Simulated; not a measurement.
Vibrational response of Cd₄TeO₃

Level of theory: DFT PBE, scalar-relativistic, plane waves, PAW. Cutoff 420 eV, 8×8×8 k-points (Γ-centred), Gaussian smearing of 0.10 eV. No spin polarisation. Phonons by linear response, acoustic sum rule imposed.

Relaxed structure:
```yaml
crystal:
  lattice:
    - [-2.82296, 2.82296, 5.07560]
    - [2.82296, -2.82296, 5.07560]
    - [2.82296, 2.82296, -5.07560]
  atoms:
    - { symbol: Cd, position: [0.55919, 0.14547, 0.00000] }
    - { symbol: Cd, position: [0.14547, 0.55919, 0.00000] }
    - { symbol: Cd, position: [0.44081, 0.44081, 0.58628] }
    - { symbol: Cd, position: [0.85453, 0.85453, 0.41372] }
    - { symbol: Te, position: [0.00000, 0.00000, 0.00000] }
    - { symbol: O, position: [0.50000, 0.50000, 0.00000] }
    - { symbol: O, position: [0.75000, 0.25000, 0.50000] }
    - { symbol: O, position: [0.25000, 0.75000, 0.50000] }
```

It was reached by relaxing an invented guess, and it needn't be the stable form of this composition. In a metal, frequencies depend on the k mesh and the smearing, soft modes most. Spin–orbit coupling is left out, which matters for heavy elements. A semilocal functional can close a gap that the real compound has.

(1) Is this structure stable against zone-centre distortions?

(2) List the optical modes at Γ (i marks imaginary ones).

Results:

(1) Yes, at Γ: no optical mode is imaginary. Strains and other wave vectors aren't tested by this run.

(2)
```
frequency (THz)  degeneracy
           1.52           2
           2.31           1
           2.39           1
           2.47           2
           3.62           1
           4.33           1
           4.38           1
           4.61           2
           4.85           1
           8.55           1
           9.16           2
           9.25           1
          10.62           2
          11.01           2
          11.92           1
```
